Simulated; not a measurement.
# Calculated field gradients at the nuclei for Cs2LiIrC6N6

The cell is an entry of the Crystallography Open Database (COD) whose atoms were relaxed with PBE, the cell held.

```xyz
16
Lattice="0.0000 5.3600 5.3600 5.3600 0.0000 5.3600 5.3600 5.3600 0.0000" Properties=species:S:1:pos:R:3 pbc="T T T"
Cs    2.6800    2.6800    2.6800
Cs    8.0400    8.0400    8.0400
Li    5.3600    5.3600    5.3600
Ir    0.0000    0.0000    0.0000
C     5.3600    5.3600    2.0102
C     5.3600    5.3600    8.7098
C     2.0102    5.3600    5.3600
C     8.7098    5.3600    5.3600
C     5.3600    2.0102    5.3600
C     5.3600    8.7098    5.3600
N     5.3600    5.3600    3.1794
N     5.3600    5.3600    7.5406
N     3.1794    5.3600    5.3600
N     7.5406    5.3600    5.3600
N     5.3600    3.1794    5.3600
N     5.3600    7.5406    5.3600
```

Sites (sets of like atoms) are named by element and the number of their first atom in this list.

All values are calculated (DFT, r2SCAN, plane waves and PAW, scalar-relativistic, 500 eV cutoff, Γ-centred 6×6×6 k-points, Fermi–Dirac smearing 0.05 eV), not measured.

C_Q = eQV_zz/h, which is 24.18 MHz for Q = 1 b and V_zz = 10²¹ V/m²; η = (V_xx − V_yy)/V_zz. Directions are in the Cartesian axes of the cell vectors above, for the atom listed; none is given where the gradient is under 0.02 or η is above 0.95.

```json
{"site": "Cs", "first atom": "1", "first shell": "12 N at 3.82 Å, 12 C at 3.85 Å", "V_zz (10²¹ V/m²)": "0.00", "η": "–", "direction of V_zz (x, y, z)": "–"}
{"site": "Li", "first atom": "3", "first shell": "6 N at 2.18 Å", "V_zz (10²¹ V/m²)": "0.00", "η": "–", "direction of V_zz (x, y, z)": "–"}
{"site": "Ir", "first atom": "4", "first shell": "6 C at 2.01 Å", "V_zz (10²¹ V/m²)": "0.00", "η": "–", "direction of V_zz (x, y, z)": "–"}
{"site": "C", "first atom": "5", "first shell": "1 N at 1.17 Å, 1 Ir at 2.01 Å, angle 180°; also 1 Li at 3.35 Å", "V_zz (10²¹ V/m²)": "-5.18", "η": "0.00", "direction of V_zz (x, y, z)": "0.00 0.00 1.00"}
{"site": "N", "first atom": "11", "first shell": "1 C at 1.17 Å, 1 Li at 2.18 Å, angle 180°; also 1 Ir at 3.18 Å", "V_zz (10²¹ V/m²)": "-7.89", "η": "0.00", "direction of V_zz (x, y, z)": "0.00 0.00 1.00"}
```

An axis of threefold or higher order runs through C and N, so V_zz lies along it and η is zero. Cs, Li and Ir sit on a cubic site, where every gradient vanishes.

The largest force is 0.9 eV/Å, so the atoms aren't at the calculated equilibrium and relaxing them would move these values. Without spin–orbit coupling the gradients at and beside Ir can be off by some per cent, at some sites by more. The database entry as given showed forces above 3 eV/Å or a pressure above 30 GPa, though relaxing it moves no atom far.

Hardware: 1 thread of Intel Xeon 6975P-C (Granite Rapids) (x86_64; 44 cores open to the job, memory cap 2.5 GiB, no GPU), a shared host with a load of 0.6 a core. Wall time 31 s, CPU time 31 s, peak memory 1.7 GiB.
